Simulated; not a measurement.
Theory: DFT PBE, scalar-relativistic, plane waves, PAW. Settings: cutoff 420 eV, Γ-centred meshes spaced at most about 0.3 Å⁻¹, and about 0.25 Å⁻¹ or finer for metals (2π included), Gaussian smearing. No spin polarisation.

Temperature and zero-point effects are left out.

Two forms of Ta₂SN₄ were relaxed alike.

A.

```
CELL_PARAMETERS angstrom
5.49663 0.00000 0.00000
0.00000 3.08968 0.00000
-1.62727 0.00000 6.04096
ATOMIC_POSITIONS crystal
Ta 0.50000 0.00000 0.50000
Ta 0.00000 0.50000 0.50000
S 0.00000 0.00000 0.00000
N 0.62842 0.50000 0.33999
N 0.37158 0.50000 0.66001
N 0.89510 0.00000 0.69379
N 0.10490 0.00000 0.30621
```

B.

```
CELL_PARAMETERS angstrom
3.20131 0.00000 0.00000
-0.27628 5.32672 0.00000
-1.50690 -0.77456 5.27968
ATOMIC_POSITIONS crystal
Ta 0.00000 0.00000 0.00000
Ta 0.50000 0.50000 0.00000
S 0.50000 0.00000 0.50000
N 0.40034 0.81049 0.79312
N 0.88340 0.30424 0.79882
N 0.11660 0.69576 0.20118
N 0.59966 0.18951 0.20688
```

**Question.** Which would you expect to be lower, and how large is the difference?

**Answer.** A is lower, by 76 meV/atom. A has space group P2/m (No. 10), 14.7 Å³/atom and no gap on its mesh; B has space group P-1 (No. 2), 12.9 Å³/atom and no gap. Counting N atoms around S and Ta (those within 1.25 times the shortest such distance or 1.15 times the sum of covalent radii; the shortest distance is added where it is long for a bond), A has Ta 6, S 2 and B has Ta 6, S 4 from 2.1 Å. The lower one is the more open, so pressure narrows the difference. In A, Ta on its first site has 4 N at 2.06 Å, 2 N at 2.19 Å and 6 Ta at 3.09–3.15 Å; around S lie 2 N at 1.85 Å; N on its first site is surrounded by 3 Ta at 2.03–2.06 Å; 2 more sites not described. In B, Ta on its first site has 6 N at 2.08–2.15 Å, 2 S at 2.80 Å and 6 Ta at 3.04–3.20 Å; S has 4 N at 2.10–2.21 Å and 2 Ta at 2.80 Å; N on its first site is surrounded by 3 Ta at 2.08–2.15 Å and 1 S at 2.10 Å; 2 more sites not described. Both come from invented guesses. The lowest form computed isn't among them: it has space group P1 (No. 1), 18.3 Å³/atom and lies 106 meV/atom below the best shown.

Spin–orbit coupling, which can matter for Ta, is left out. Cells relaxed within their symmetry can be saddle points. Some candidate types were left out of the draw beforehand, so a known form may be missing.
